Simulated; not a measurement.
Method: DFT PBE, scalar-relativistic, plane waves, PAW. All cells share a 420 eV cutoff and Γ-centred k meshes spaced at most about 0.3 Å⁻¹ (about 0.25 or finer for metals, 2π included). No spin polarisation.

All energies are static (0 K, no zero-point motion).

Two forms of HfZrC₂ were relaxed alike.

1. Space group P-3m1 (No. 164), trigonal, a = 3.283 Å, c = 5.810 Å. Zr has 6 C at 2.40 Å and 2 Hf at 2.91 Å; Hf is surrounded by 6 C at 2.37 Å and 2 Zr at 2.91 Å; C is surrounded by 3 Hf at 2.37 Å and 3 Zr at 2.40 Å.

2. Space group P-6m2 (No. 187), hexagonal, a = 3.349 Å, c = 5.269 Å. Around Zr lie 6 C at 2.35 Å and 6 Hf at 3.27 Å; Hf has 6 C at 2.33 Å and 6 Zr at 3.27 Å; C has 3 Hf at 2.33 Å, 3 Zr at 2.35 Å and 2 C at 2.59–2.68 Å.

Question: Which form is favoured at zero pressure, and by what margin per atom?

Answer: Cell 2 is lower, by 0.36 eV/atom. Cell 1 has space group P-3m1 (No. 164), 13.6 Å³/atom and no gap on its mesh; cell 2 has space group P-6m2 (No. 187), 12.8 Å³/atom and no gap. The denser one is the lower, and pressure would at first widen the difference. Both come from invented guesses. The lowest form computed isn't among them: it has Zr and Hf ordered on rock salt sites, space group R-3m (No. 166), 12.8 Å³/atom and lies 180 meV/atom below the best shown.

Spin–orbit coupling, which can matter for Hf, is left out. Cells relaxed within their symmetry can be saddle points. Some types were kept out of the candidates beforehand, so the set may lack a known form.
